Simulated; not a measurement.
Input and command of a calculation (plane waves; scalar-relativistic PAW potentials unless the input names others):

```yaml
crystal:
  lattice:
    - [7.4765338534, 0.0, 0.0]
    - [0.0, 2.9421436106, 0.0]
    - [0.0, 0.0, 4.3405887118]
  atoms:
    - { symbol: Si, position: [0.1187069893, 0.25, 0.1021637082] }
    - { symbol: Si, position: [0.8812930107, 0.75, 0.8978362918] }
    - { symbol: Si, position: [0.3812930107, 0.75, 0.6021637082] }
    - { symbol: Si, position: [0.6187069893, 0.25, 0.3978362918] }
    - { symbol: O, position: [0.7724048864, 0.25, 0.7057803045] }
    - { symbol: O, position: [0.2275951136, 0.75, 0.2942196955] }
    - { symbol: O, position: [0.7275951136, 0.75, 0.2057803045] }
    - { symbol: O, position: [0.2724048864, 0.25, 0.7942196955] }
basis:
  ecutwfc: 420
kpoints:
  mp_grid: { grid: [6, 12, 8] }
hamiltonian:
  xc: pbe
scf:
  occupations: { method: gaussian, width: 0.02 }
  max_iter: 50
output:
  forces: true
  eigenvalues: true
  stress: true
accuracy: 2.5
```

```bash
dft run input.yaml --threads 1 --pin off --max-ram 2560MiB --backend cpu --events-out ev --progress --plain --runs-dir out
```

Problem. Will this input run?

Solution. The program refuses it, because of a value of the wrong type (accuracy: not typed → 2.5). Without that key it is accepted.

Abridged log:
```
Error: YAML parse error: error: line 28 column 1: unknown variant `2.5`, expected one of low, medium, high
  --> <input>:28:1
   |
26 |   eigenvalues: true
27 |   stress: true
28 | accuracy: 2.5
   | ^ unknown variant `2.5`, expected one of low, medium, high
```